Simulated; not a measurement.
```
Zr O
1.0
     0.00000    2.47040    2.47040
     2.47040    0.00000    2.47040
     2.47040    2.47040    0.00000
Zr O
1 2
Direct
  0.00000 0.00000 0.00000
  0.25000 0.25000 0.25000
  0.75000 0.75000 0.75000
```

```
orbitals            : PBE
datasets            : hard PAW set made for 700 eV
k mesh              : 4×4×4
empty bands         : 79
response cutoff     : 200 eV
wave cutoff         : 700 eV
frequencies         : contour deformation
q → 0 term          : the completed-sum build's own treatment
band sums           : completed
spin-orbit coupling : off
```

Program: an electronic-structure code. The Kohn-Sham gap (from k = (0, -0.5, -0.5) to Γ) is 3.60 eV.

(1) What G0W0 gap follows between the same band edges?

Answers

(1) 5.45 eV, a change of +1.85 eV. The valence edge moves by -1.41 eV (Z = 0.76) and the conduction edge by +0.45 eV (Z = 0.81).

This ran on a trial build of the method. The cell is a model at fixed atoms and needn't be the relaxed known crystal. Points k are given in fractions of the reciprocal vectors. The mesh is coarse, so these are values at the stated settings, not converged ones. The response is still cut, so the gap isn't quite at its basis limit. The build that completes the sums treats q → 0 its own way, which shifts gaps on a coarse mesh by up to tenths of an eV. The gap is read on the mesh, and the crystal's band edges can lie off it.
